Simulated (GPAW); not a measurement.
The system is TiSe.

```xyz
2
Lattice="3.2036 0.0000 0.0000 0.0000 3.2036 0.0000 0.0000 0.0000 3.2036" Properties=species:S:1:pos:R:3 pbc="T T T"
Ti    0.0000    0.0000    0.0000
Se    1.6018    1.6018    1.6018
```

The cell was built by a generator and needn't be a form met in nature.

* Program: GPAW 26.7.0
* Task: relaxation of cell and atoms
* Functional: PBE
* Dispersion: D3
* Potentials or basis: GPAW PAW data sets (gpaw-data 1.2.1)
* Cutoff: 600 eV
* Basis: pw
* k mesh: 8 × 8 × 8
* Occupations: fermi-dirac, width 0.05 eV
* Spin: no spin polarisation

At the start: pressure -4.6 GPa; volume 16.44 Å³/atom.

Question: Where does the relaxation end?

Answer: Over 3 steps the energy falls by 7.3 meV/atom and the volume is 15.79 Å³/atom (-4.0 %); space group Pm-3m (No. 221, to 0.05 Å).

The path:
```tsv
step	energy change (eV)	largest force (eV/Å)	pressure (GPa)	volume (Å³)
1	0.0000	0.0000	-4.60	32.88
2	-0.0072	0.0000	-3.49	32.55
3	-0.0146	0.0000	0.19	31.57
```

Final structure:
```
Ti Se
1.0
     3.16053    0.00000    0.00000
     0.00000    3.16053    0.00000
     0.00000    0.00000    3.16053
Ti Se
1 1
Direct
  0.00000 0.00000 0.00000
  0.50000 0.50000 0.50000
```

Caveat: the real-space grid changes only in steps as the cell moves; pairwise dispersion overbinds metals, which lowers pressure and volume.

The PBE+D3 cell relaxation behind this (2 atoms in its input) took 28 s of wall time on one thread of Arm Neoverse V2. The host was shared, so the time is rough.
